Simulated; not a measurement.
Al3Co2Ru: stable or not

The cell was found from a structure generator's guess, not taken from experiment.

Computed with DFT PBE, scalar-relativistic, plane waves, PAW. The final run on the 6-atom cell used 420 eV, a Γ-centred 12×12×8 mesh, 0.10 eV smearing and no spin polarisation.

Space group P-3m1 (No. 164). a = 4.110 Å, b = 4.110 Å, c = 5.046 Å, α = 90.00°, β = 90.00°, γ = 120.00°
```tsv
atom	site	symmetry	x	y	z
Al	2d	3m.	0.3333	0.6667	0.3254
Al	1a	-3m.	0.0000	0.0000	0.0000
Co	2d	3m.	0.3333	0.6667	0.8367
Ru	1b	-3m.	0.0000	0.0000	0.5000
```

Energies over the elements count from the elements' standard structures at the same level, with no fitted energy shifts.

Problem. These tests were run: energy against the elements; random kick, then relaxation without symmetry; phonons on a 2×2×1 q mesh. What do they show?

Solution.

| test | result |
| --- | --- |
| energy against the elements | −0.62 eV/atom |
| random kick, then relaxation without symmetry | returns |
| phonons on a 2×2×1 q mesh | no imaginary mode on the mesh |

It fails none of these tests. Other phases of the system weren't compared here, so this isn't yet thermodynamic stability.

Trial moments died out on the coarse mesh, so the last step has no spin; another magnetic start might hold. The kick test ran on a coarse mesh. The run for the phonons used a 12×12×8 k mesh and Fermi–Dirac smearing of 0.15 eV.

Wall-clock times, where recorded: PBE single point (6 atoms), 20 s; PBE cell relaxation (2 runs, 6 atoms), 67 to 83 s each; PBE phonon run, 57 min. They ran on one thread of Intel Xeon at 2.7 GHz. The times give a sense of scale, and aren't a controlled comparison. The hosts were shared with other jobs. The program was a development build.
